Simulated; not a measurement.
All numbers below come from DFT PBE, scalar-relativistic, plane waves, PAW. All cells share a 420 eV cutoff and Γ-centred k meshes spaced about 0.3 Å⁻¹ or finer (0.25 for metals, 2π included). No spin polarisation.

Temperature and zero-point effects are left out.

Two relaxed structures of BC7:

1.

```
B C
1.0
     2.51462    0.00000    0.00000
     0.00000    2.51462    0.00000
     0.00000    0.00000    7.50000
B C
1 7
Direct
  0.00000 0.00000 0.00000
  0.50000 0.50000 0.25852
  0.50000 0.00000 0.38111
  0.50000 0.50000 0.74148
  0.00000 0.50000 0.61889
  0.50000 0.00000 0.85694
  0.00000 0.00000 0.50000
  0.00000 0.50000 0.14306
```

2.

```
B C
1.0
     5.04082    0.00000    0.00000
    -2.52041    4.36548    0.00000
     0.00000    0.00000    3.81404
B C
1 7
Cartesian
  0.0000 0.0000 0.0000
  0.0000 4.3472 0.0000
  1.2231 3.6165 0.0000
  -1.2443 2.1919 0.0000
  -1.2231 3.6165 0.0000
  0.0000 1.4980 0.0000
  1.2443 2.1919 0.0000
  2.5204 1.4552 0.0000
```

Task: Which would you expect to be lower, and how large is the difference?

Result: Cell 2 is lower, by 35 meV/atom. Cell 1 has B and C ordered on diamond sites, space group P-4m2 (No. 115), 5.9 Å³/atom and no gap on its mesh; cell 2 has space group P-6m2 (No. 187), 10.5 Å³/atom and no gap. Counting C atoms around B (those within 1.25 times the shortest such distance or 1.15 times the sum of covalent radii, 1.27 where that leaves under three), cell 1 has B 4 and cell 2 has B 3. Cell 1 and cell 2 both hold C–C nets. Even the lower one lies +0.16 eV/atom against the reference forms of the elements (uncorrected), so neither is stable at this level. In cell 1, around B lie 4 C at 1.65 Å; C on a site of symmetry 2mm is surrounded by 4 C at 1.53–1.56 Å; C on a second site of symmetry 2mm is surrounded by 4 C at 1.54–1.56 Å; 2 more sites not described. In cell 2, around B lie 3 C at 1.50 Å; around C on a site of symmetry mm2 lie 3 C at 1.42–1.47 Å; C on a second site of symmetry mm2 is surrounded by 2 C at 1.42 Å and 1 B at 1.50 Å; 1 more site not described. Both come from trial cells of a structure search, whose lowest cell (P6/mmm, 11.9 Å³/atom) lies 31 meV/atom below the lower of the two.

No dispersion correction is applied, so the spacing and binding between layers, chains or molecules are poorly described (P-6m2), and this can change margins and order among such cells. In P-4m2, P-6m2 an odd number of electrons in the primitive cell allows no gap without spin; a larger cell or a magnetic state could open one. Trial moments fell under 0.15 μB along the way in P-4m2 and P-6m2; another start might hold them. With atoms moved at random, cell 2 came back. Cell 1 had no clear such test and can be a saddle point. Some structure types and database cells were kept out of the candidates from the start, so a known form may be missing.

Wall times, where recorded: PBE single point (4 runs, 8 atoms), 13 to 14 s each; PBE cell relaxation (3 runs, 8 to 16 atoms), 20 to 55 s each. They ran on one thread of Arm Neoverse V2. Launch command: `dft run input.yaml --threads 1 --pin off --max-ram 2560MiB --backend cpu --events-out ev --progress --plain --runs-dir out`. Each time covers all that its run computed. The hosts were shared, and the program was a development build.
